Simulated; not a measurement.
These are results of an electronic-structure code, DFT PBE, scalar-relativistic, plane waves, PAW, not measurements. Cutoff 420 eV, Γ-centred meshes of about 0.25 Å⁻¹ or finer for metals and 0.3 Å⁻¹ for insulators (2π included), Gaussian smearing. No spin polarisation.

This relaxed Hf2ZrGe2 cell comes from a structure search over trial cells.

```cif
data_structure
_symmetry_space_group_name_H-M 'P 1'
_symmetry_Int_Tables_number 1
_cell_length_a 7.1897
_cell_length_b 7.1897
_cell_length_c 3.7168
_cell_angle_alpha 90.000
_cell_angle_beta 90.000
_cell_angle_gamma 90.056
_cell_volume 192.13
loop_
_atom_site_label
_atom_site_type_symbol
_atom_site_fract_x
_atom_site_fract_y
_atom_site_fract_z
_atom_site_occupancy
Zr1 Zr 0.32986 0.67014 0.50000 1
Zr2 Zr 0.67014 0.32986 0.50000 1
Hf1 Hf 0.00000 0.50000 0.00000 1
Hf2 Hf 0.83010 0.83010 0.50000 1
Hf3 Hf 0.16990 0.16990 0.50000 1
Hf4 Hf 0.50000 0.00000 0.00000 1
Ge1 Ge 0.86990 0.13010 0.00000 1
Ge2 Ge 0.13010 0.86990 0.00000 1
Ge3 Ge 0.63179 0.63179 0.00000 1
Ge4 Ge 0.36821 0.36821 0.00000 1
```

Question: Does it survive phonon and random-displacement tests?

Answer: As far as tested, yes. The phonons on a 1×1×2 q mesh of the computed 10-atom cell show no imaginary mode. (Phonon run: 4×4×8 k mesh, Gaussian smearing of 0.10 eV.) After random moves of the atoms it relaxes back. The optical modes at Γ run from 89 to 245 cm⁻¹. Zr has 6 Ge at 2.75–2.87 Å, 4 Hf at 3.25 Å, 1 Zr at 3.46 Å, 2 Zr at 3.72 Å and 4 Hf at 3.77 Å; Hf on a site of symmetry 2/m is surrounded by 4 Ge at 2.81–2.82 Å, 4 Zr at 3.25 Å and 4 Hf at 3.25 Å; Hf on a site of symmetry 2mm is surrounded by 6 Ge at 2.74–2.86 Å, 4 Hf at 3.25 Å, 1 Hf at 3.45 Å, 2 Hf at 3.72 Å and 4 Zr at 3.77 Å; around Ge on a site of symmetry m2m lie 1 Ge at 2.65 Å, 2 Zr at 2.75 Å and 6 Hf at 2.82–2.86 Å; 1 more site not described.

Spin–orbit coupling, which can matter for Hf, is left out. Phonons of metals hang on the k mesh and the smearing.

Wall time of the runs, where recorded: PBE cell relaxation (10 atoms), 1.9 min on one thread; PBE phonon run, 9.2 min on 3 threads. They ran on AMD EPYC 9R45 (Zen 5). Launch command of the longer: `dft run input.yaml --threads 3 --pin off --max-ram 7680MiB --backend cpu --events-out ev --progress --plain --runs-dir out`. Each time covers all that its run computed. The hosts were shared, and the program was a development build.
